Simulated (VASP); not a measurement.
Runs of VASP 6.6.1 on Mn. The structure is cubic, space group Pm-3m (No. 221). Conventional cell: a = 2.315 Å, b = 2.315 Å, c = 2.315 Å, α = 90.00°, β = 90.00°, γ = 90.00°. Around Mn (site symmetry m-3m) lie 6 Mn at 2.31 Å. This isn't the form of Mn at room conditions, which is a 58-atom cubic cell.

```tsv
task	cell	k mesh	cutoff (eV)	gap on the mesh (eV)	pressure (GPa)
single point	Pm-3m, 12.4 Å³/atom	22 × 22 × 22	520	none	0.3
single point	Pm-3m, 13.4 Å³/atom	15 × 15 × 15	520	none	-12.1
single point	Pm-3m, 11.41 Å³/atom	15 × 15 × 15	520	none	(a)
relaxation of cell and atoms	relaxed	13 × 13 × 13	600	none	-0.1
single point	Pm-3m, 12.4 Å³/atom	13 × 13 × 13	520	none	0.2
```

Alike in all rows: level BLYP; potentials or basis VASP PAW PBE potentials, release 64 (Mn_pv); no spin polarisation; smearing fermi-dirac 0.1 eV.

Q: Estimate the missing entries.

A: (a) 19.2.

Caveats: the run has no spin polarisation; the PAW data sets were made with another functional, which shifts forces and pressure a little (some runs); so large a pressure means that the cell lies far from this level's equilibrium, or that cutoff or potentials fall short (some runs); the potentials were made for another functional, which shifts forces and pressure (some runs).

A gap of «none» marks a metal or a gap under the smearing width.

Wall times: BLYP single point (4 runs), 16 to 40 s each; BLYP cell relaxation, 36 s. They ran on one MPI rank of Intel Xeon Platinum 8559C (Emerald Rapids). Launch command: `mpirun -np 1 vasp_std > vasp.out`. This isn't a like-for-like benchmark. The hosts were shared with other jobs.
